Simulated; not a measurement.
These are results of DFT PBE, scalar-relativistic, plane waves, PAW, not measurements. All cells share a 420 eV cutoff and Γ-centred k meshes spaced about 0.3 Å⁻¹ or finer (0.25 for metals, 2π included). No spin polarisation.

Temperature and zero-point effects are left out.

Compare these two cells of HfH₃Cl, each relaxed at this level.

1.

Space group Cmcm (No. 63). a = 3.428 Å, b = 12.604 Å, c = 7.077 Å, α = 90.00°, β = 90.00°, γ = 90.00°
```json
{"atom": "Hf", "site": "4a", "symmetry": "2/m..", "x": "0.0000", "y": "0.0000", "z": "0.0000"}
{"atom": "H", "site": "4c", "symmetry": "m2m", "x": "0.0000", "y": "0.0750", "z": "0.7500"}
{"atom": "H", "site": "8f", "symmetry": "m..", "x": "0.0000", "y": "0.4240", "z": "0.0623"}
{"atom": "Cl", "site": "4c", "symmetry": "m2m", "x": "0.5000", "y": "0.3563", "z": "0.7500"}
```

2.

Space group Cmcm (No. 63). a = 3.189 Å, b = 11.303 Å, c = 5.912 Å, α = 90.00°, β = 90.00°, γ = 90.00°
| atom | site | symmetry | x | y | z |
| --- | --- | --- | --- | --- | --- |
| Hf | 4c | m2m | 0.5000 | 0.1980 | 0.2500 |
| H | 4c | m2m | 0.0000 | 0.3029 | 0.2500 |
| H | 8f | m.. | 0.0000 | 0.1832 | 0.4814 |
| Cl | 4b | 2/m.. | 0.5000 | 0.0000 | 0.5000 |

**Question.** Which form is favoured at zero pressure, and by what margin per atom?

**Answer.** Cell 1 is lower, by 57 meV/atom. Cell 1 has space group Cmcm (No. 63), 15.3 Å³/atom and no gap on its mesh; cell 2 has space group Cmcm (No. 63), 10.7 Å³/atom and a gap of 0.33 eV. Counting Cl or H atoms around Hf (for each partner element, those within 1.25 times its shortest distance or 1.15 times the sum of covalent radii, where it is the nearest in units of that sum or under 1.3), cell 1 has Hf 8 and cell 2 has Hf 10. Both come from trial cells of a structure search, whose lowest cell (P1, 13.3 Å³/atom) lies 98 meV/atom below the lower of the two.

No dispersion correction is applied, so the spacing and binding between layers, chains or molecules are poorly described (Cmcm at 15.3 Å³/atom), and this can change margins and order among such cells. These runs have no spin–orbit coupling, which can matter for Hf. Kohn–Sham gaps at this level usually fall short of measured ones. The zero gap of Cmcm at 15.3 Å³/atom may come from the functional, which often closes small gaps, or the cell may be a true semimetal. With hydrogen, zero-point motion can shift such differences by 10 meV/atom or more. Small gaps are read on the mesh alone, and bands can cross between its points. Cells relaxed within their symmetry can be saddle points. Some types were kept out of the candidates beforehand, so the set may lack a known form.

Cost: 3 of the runs behind this (PBE cell relaxation; inputs of 10 atoms) needed 2.1 to 15 min of wall time each, on one thread of Intel Xeon 6975P-C (Granite Rapids). Launch command: `dft run input.yaml --threads 1 --pin off --max-ram 2560MiB --backend cpu --events-out ev --progress --plain --runs-dir out`. The hosts were shared, and the program was a development build.
